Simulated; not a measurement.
# BaHfGe, relaxation

The input file (plane waves):

```yaml
crystal:
  lattice:
    - [4.90037961, 0.05835381, 0.02020786]
    - [-2.39965341, 3.98352179, -0.14784041]
    - [0.04041572, -0.31808848, 8.79860038]
  atoms:
    - { symbol: Ba, position: [0.986046, 0.998734, 0.998894] }
    - { symbol: Ba, position: [0.998372, 0.998, 0.494408] }
    - { symbol: Ge, position: [0.358598, 0.678669, 0.757558] }
    - { symbol: Ge, position: [0.64057, 0.320983, 0.249391] }
    - { symbol: Hf, position: [0.336881, 0.655836, 0.255597] }
    - { symbol: Hf, position: [0.644391, 0.327158, 0.752201] }
kpoints:
  mp_grid: { grid: [4, 5, 2], shift: [0.5, 0.0, 0.0] }
magnetization:
  noncollinear: true
  spin_orbit: true
scf:
  occupations: { method: gaussian, width: 0.0104 }
  lower_state_search: "off"
hamiltonian:
  pseudopotentials: { kind: paw_fr }
  xc: pbesol
basis:
  ecutwfc: 420
  fft_grid_basis: typed
relax:
  max_steps: 60
output:
  forces: true
  stress: true
  eigenvalues: true
  populations: true
  elf: true
  write_potential: true
  volumetric_format: npy
  dos:
    e_range: [-12, 8]
    de: 0.05
    projected: { site_lists: { Ba: [Ba], Ge: [Ge], Hf: [Hf] } }
    method: { smearing: { sigma: 0.1, scheme: gaussian } }
  bader: false
checkpoint:
  read: saved_state
```

Launch command:

```bash
dft run input.yaml --threads 2 --pin off --max-ram 2560MiB --backend cpu --events-out ev --progress --plain --runs-dir out
```

Origin of the cell: a known structure type with other elements, at an estimated volume, so it need not be a known compound.

The saved state is a converged single point of the same cell.

Steps:

```
step  ΔF (meV/atom)  max force component (eV/Å)  SCF iterations  step was
   1            0.0                       1.025               8  accepted
   2          -31.5                       0.420               7  accepted
   3          -36.5                       0.014               6  accepted
   4          -36.5                       0.015               5  accepted
   5          -36.5                       0.014               6  accepted
   6          -36.6                       0.003               6  accepted
   7          -36.6                       0.003               2  accepted
```

Step 1, with forces in eV/Å:

```xyz
6
Lattice="4.900 0.058 0.020 -2.400 3.984 -0.148 0.040 -0.318 8.799" Properties=species:S:1:pos:R:3:forces:R:3 pbc="T T T" step=1
Ba    2.476    3.718    8.661    0.166   -0.007    0.171
Ba    2.518    3.877    4.223   -0.043    0.037    0.407
Ge    0.159    2.483    6.572   -1.025   -0.613   -0.102
Ge    2.379    1.237    2.160    0.813    0.138   -0.059
Hf    0.087    2.551    2.159   -0.770   -0.019   -0.195
Hf    2.403    1.102    6.583    0.860    0.463   -0.222
```

Step 2, with forces in eV/Å:

```xyz
6
Lattice="4.900 0.058 0.020 -2.400 3.984 -0.148 0.040 -0.318 8.799" Properties=species:S:1:pos:R:3:forces:R:3 pbc="T T T" step=2
Ba    2.513    3.709    8.682    0.019   -0.015   -0.020
Ba    2.504    3.885    4.300    0.021   -0.083   -0.163
Ge   -0.002    2.379    6.554    0.420    0.350    0.013
Ge    2.483    1.292    2.160   -0.202   -0.101    0.031
Hf    0.011    2.554    2.122    0.147    0.155    0.085
Hf    2.513    1.147    6.540   -0.405   -0.307    0.053
```

Step 7, with forces in eV/Å:

```xyz
6
Lattice="4.900 0.058 0.020 -2.400 3.984 -0.148 0.040 -0.318 8.799" Properties=species:S:1:pos:R:3:forces:R:3 pbc="T T T" step=7
Ba    2.521    3.709    8.683    0.000    0.000    0.000
Ba    2.501    3.869    4.284    0.000    0.000    0.000
Ge    0.040    2.405    6.535   -0.001    0.003   -0.002
Ge    2.460    1.290    2.161    0.001   -0.003    0.001
Hf    0.016    2.573    2.161    0.000   -0.002    0.000
Hf    2.484    1.122    6.533   -0.001    0.002    0.001
```

```
Free energy lowered by  : 36.6 meV/atom
Final pressure          : -0.93 GPa
Relaxation steps listed : 7
```

Caveats: no moments, though an odd count or open d shells may carry them; the SCF threshold is looser than advised for a stress; the k mesh is coarse if the cell is a metal.

Time: 11 min on 2 threads of Arm Neoverse V1 (shared host), peak memory 1.6 GiB, from a saved density.
